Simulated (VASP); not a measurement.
SmS:

```
CELL_PARAMETERS angstrom
0.00000 3.29967 3.29967
3.29967 0.00000 3.29967
3.29967 3.29967 0.00000
ATOMIC_POSITIONS crystal
Sm 0.00000 0.00000 0.00000
S 0.25000 0.25000 0.25000
```

Measurements of this composition are mostly on another form, of space group No. 225.

- Program: VASP 6.6.1
- Task: relaxation of cell and atoms
- Functional: PBEsol
- Potentials or basis: VASP PAW PBE potentials, release 64 (Sm, S)
- Cutoff: 600 eV
- k mesh: 5 × 5 × 5
- Occupations: fermi-dirac, width 0.05 eV
- Spin: collinear spin, ferromagnetic start
- Starting moments: [5.0, 0.0] μB

At the start: pressure -3.6 GPa; volume 35.93 Å³/atom.

Q: How do energy, volume and symmetry change on relaxing?

A: Over 3 steps the energy falls by 48.7 meV/atom and the volume is 32.00 Å³/atom (-10.9 %); space group F-43m (No. 216, to 0.05 Å); moment 6.00 μB per cell.

The path:
| step | energy change (eV) | largest force (eV/Å) | pressure (GPa) | volume (Å³) |
| --- | --- | --- | --- | --- |
| 1 | 0.0000 | 0.0000 | -3.59 | 71.85 |
| 2 | -0.0974 | 0.0000 | 0.12 | 63.81 |
| 3 | -0.0974 | 0.0000 | 0.00 | 64.00 |

Final structure:
```xyz
2
Lattice="0.0000 3.1748 3.1748 3.1748 0.0000 3.1748 3.1748 3.1748 0.0000" Properties=species:S:1:pos:R:3 pbc="T T T"
Sm    0.0000    0.0000    0.0000
S     1.5874    1.5874    1.5874
```

Caveat: the magnetic or orbital state may not be the lowest; the PAW data sets were made with another functional, which shifts forces and pressure a little; without U or exact exchange the f levels are misplaced, which can close gaps and shift moments and volumes.

Time and hardware: the PBEsol cell relaxation behind this (2 atoms in its input) took 2.6 min of wall time on one MPI rank of Intel Xeon 6975P-C (Granite Rapids). The command was `mpirun -np 1 vasp_std > vasp.out`. The host was shared, so the time is rough.
